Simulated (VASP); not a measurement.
A run of VASP 6.6.1 is set up as follows.

File INCAR:

```
  PREC = Accurate
  ENCUT = 400
  EDIFF = 1E-6
  ISMEAR = 0
  SIGMA = 0.01
  LREAL = False
  LASPH = True
  NELM = 100
  ALGO = Fast
  ISIF = 2
  LWAVE = False
  LCHARG = False
  GGA = PS
  ISYM = 0
```

Contents of KPOINTS:

```
regular mesh
0
Gamma
  1 1 1
```

POSCAR

```
H2Se                                    
1.0
   12.4610690859      0.0000000000      0.0000000000
    0.0000000000     12.9610690859      0.0000000000
    0.0000000000      0.0000000000     13.4610690859
  Se              H             
     1     2
Selective dynamics
Direct
     0.5259833377999996    0.5086471596999971    0.4566967937999991   F   F   F
     0.5103882296961224    0.4238433876021522    0.5290054432803138   T   T   T
     0.4606292650394763    0.5785255011195436    0.5192798605642690   T   T   T
```

Potentials or basis: VASP PAW PBE potentials, release 64 (Se, H).

Run with:

```console
$ cat potpaw_PBE.64/Se/POTCAR potpaw_PBE.64/H/POTCAR > POTCAR
$ mpirun -np 4 vasp_gam > vasp.out
```

(1) What does it give for the gap between the frontier levels?

(2) Estimate the largest force.

## Answers

(1) 4.84 eV.

(2) 0.034 eV/Å.

Caveat: the PAW data sets were made with another functional, which shifts forces and pressure a little.

The PBEsol single point behind this (3 atoms in its input) took 22 s of wall time on 4 MPI ranks of Intel Xeon 6975P-C (Granite Rapids). The host was shared with other jobs, which can slow a run.
